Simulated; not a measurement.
**Phonons of perovskite-structured BaCeO3**

Level of theory: DFT, PBEsol, scalar-relativistic, no spin polarisation; plane waves to 420 eV with PAW datasets, Gaussian smearing of 0.05 eV; PAW files: the program's generated set soft_2.

```xyz
5
Lattice="4.4143 0.0000 0.0000 0.0000 4.4143 0.0000 0.0000 0.0000 4.4143" Properties=species:S:1:pos:R:3 pbc="T T T"
Ba    0.0000    0.0000    0.0000
Ce    2.2071    2.2071    2.2071
O     0.0000    2.2071    2.2071
O     2.2071    2.2071    0.0000
O     2.2071    0.0000    2.2071
```

The compound is reported in the structure type of the start. The ideal cubic cell shuts out tilts of the octahedra, which such structures often take.

Force constants come from finite displacements in a 2×2×2 supercell (the unit cell's 6×6×6 k-mesh, folded to it); the long-range dipole term is included. Points in reciprocal vectors of this cell: Γ = (0.000, 0.000, 0.000), X = (0.000, 0.500, 0.000), M = (0.500, 0.500, 0.000), R = (0.500, 0.500, 0.500).

**Question.** Is the structure dynamically stable along this path, and where does the spectrum end?

**Answer.** No: a branch is imaginary, down to 168i cm⁻¹ at R. The highest frequency is 732 cm⁻¹, at R. Points that don't fit the supercell are interpolated.

Frequencies at the named points (cm⁻¹, imaginary ones negative):
```tsv
point	ω (cm⁻¹)
Γ	-79 -79 0 0 0 65 65 65 84 166 166 221 451 451 636
X	-40 -40 44 44 94 121 140 140 142 142 154 304 450 450 650
M	-155 -69 -69 41 110 127 127 142 142 254 254 297 408 449 702
R	-168 -168 -168 -24 -24 -24 229 229 229 261 261 261 400 400 732
```

The compound is known in this structure, so the unstable mode may be the calculation's: soft modes are sensitive to the volume, the k-mesh, the supercell and spin–orbit coupling, and real crystals can be held by temperature.

It ran for 71 s on 4 threads of Intel(R) Xeon(R) Platinum 8488C (Sapphire Rapids), on a shared host, peak memory 3.8 GiB.

These numbers lack spin–orbit coupling.
